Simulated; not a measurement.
ZrH2: energy above relaxed cell and pressure against volume per atom

Plane-wave density functional theory, PAW datasets, Gaussian smearing 0.05 eV: one cell in which all forces lie under 0.002 eV/angstrom; stress (xx yy zz yz xz xy) and pressure positive in compression; site moments are of spin alone; formation energy from the elements run alike, uncorrected. The results are calculated, by an electronic-structure code.

Cell of the first row (space group Fm-3m, No. 225):
```
ZrH2
1.0
      0.0000     2.3593     2.3593
      2.3593     0.0000     2.3593
      2.3593     2.3593     0.0000
Zr H
1 2
Direct
  0.00000 0.00000 0.00000
  0.25000 0.25000 0.25000
  0.75000 0.75000 0.75000
```

Settings of every row: paw set soft_2; functional PBE; spin treatment none; moment partition spheres; spin axis none; wave cutoff 420 eV; k mesh 12x12x12; SCF start atoms; lower state search light; symmetry use detected.

Atom first moment, atom hubbard u: 0 on all atoms.

Limits: the cell comes from a prototype or a list of computed structures and needn't be the stable phase.

| row | volume per atom (Å³) | energy above relaxed cell (meV per atom) | pressure (GPa) | formation energy (eV per atom) |
| --- | --- | --- | --- | --- |
| 1 | 8.756 | ? | ? | ? |
| 2 | 8.895 | 6.41 | 5.83 | -0.559 |
| 3 | 9.08 | 1.5 | 2.73 | -0.5639 |
| 4 | 9.265 | 0 | -0.07 | -0.5654 |
| 5 | 9.45 | 1.58 | -2.61 | -0.5638 |
| 6 | 9.633 | 5.87 | -4.88 | -0.5595 |
| 7 | 9.636 | 5.96 | -4.91 | -0.5594 |
| 8 | 9.914 | 17.2 | -7.95 | -0.5482 |
| 9 | 10.192 | 33.34 | -10.58 | -0.5321 |
| 10 | 10.617 | 66 | -13.90 | -0.4994 |

Question: what energy above relaxed cell and pressure should row 1 give?

Worked fit of energy above relaxed cell. Take u = (V_r/V)^(2/3) − 1 with V_r = 9.633 Å³ an atom, which is twice the finite (Eulerian) strain; such expansions in the strain, on which the Birch-Murnaghan equation of state is built, carry the rest volume and the bulk modulus. The shown rows have u = 0.05457, 0.0402, 0.02631, 0.01287, 0, -0.00021, -0.01899, -0.03691, -0.06278. Least squares give energy above relaxed cell = 5.87 − 440.07 × u + 8245.8 × u² meV per atom; a straight line predicts inner rows, each left out in turn, worse (root mean square 8.6 against 0.0056 meV per atom). The rows lie off it by 0.00, 0.00, 0.00, 0.01, 0.00, 0.00, 0.00, -0.01, 0.00. Its lowest point lies at u = 0.0267, or V = 9.26 Å³ an atom, and the curvature there gives the bulk modulus at fixed shape and fractions, B = (4/9)(1 + u)² E″(u)/V = 134 GPa. The withheld row has u = 0.06571, so the fit gives 5.87 − 440.07 × (0.06571) + 8245.8 × (0.06571)² = 12.56 meV per atom.

The calculation gave 12.55 meV per atom. The fit lies 0.01 meV per atom (0.015 % of the column's range) above it, one unit of the last digit. This row lies beyond the range of the fit.

Worked fit of pressure. Take u = (V_r/V)^(2/3) − 1 with V_r = 9.633 Å³ an atom, which is twice the finite (Eulerian) strain; such expansions in the strain, on which the Birch-Murnaghan equation of state is built, carry the rest volume and the bulk modulus. The shown rows have u = 0.05457, 0.0402, 0.02631, 0.01287, 0, -0.00021, -0.01899, -0.03691, -0.06278. Least squares give pressure = −4.877 + 170.52 × u + 450.2 × u² + 375 × u³ GPa; a parabola predicts inner rows, each left out in turn, worse (root mean square 0.018 against 0.005 GPa). The rows lie off it by 0.00, 0.00, 0.00, 0.00, 0.00, 0.00, 0.01, 0.00, 0.00. The pressure vanishes at u = 0.0267, or V = 9.26 Å³ an atom, and there the bulk modulus at fixed shape and fractions is B = −V dP/dV = (2/3)(1 + u) dP/du = 134 GPa. The withheld row has u = 0.06571, so the fit gives −4.877 + 170.52 × (0.06571) + 450.2 × (0.06571)² + 375 × (0.06571)³ = 8.38 GPa.

The calculation gave 8.37 GPa. The fit lies 0.01 GPa (0.045 % of the column's range) above it, one unit of the last digit. This row lies beyond the range of the fit.

The other values of row 1: formation energy -0.5529 eV per atom.

Timing: 10 timed runs behind this (PBE single point; inputs of 3 atoms) took 0.77 to 1 s of wall time each (median 0.8 s), on 2 threads of Arm Neoverse V1. Launch command: `dft run input.yaml --threads 2 --pin off --max-ram 2662MiB --backend cpu --events-out ev --progress --plain --runs-dir out`. The hosts were shared with other jobs. The program was a development build.
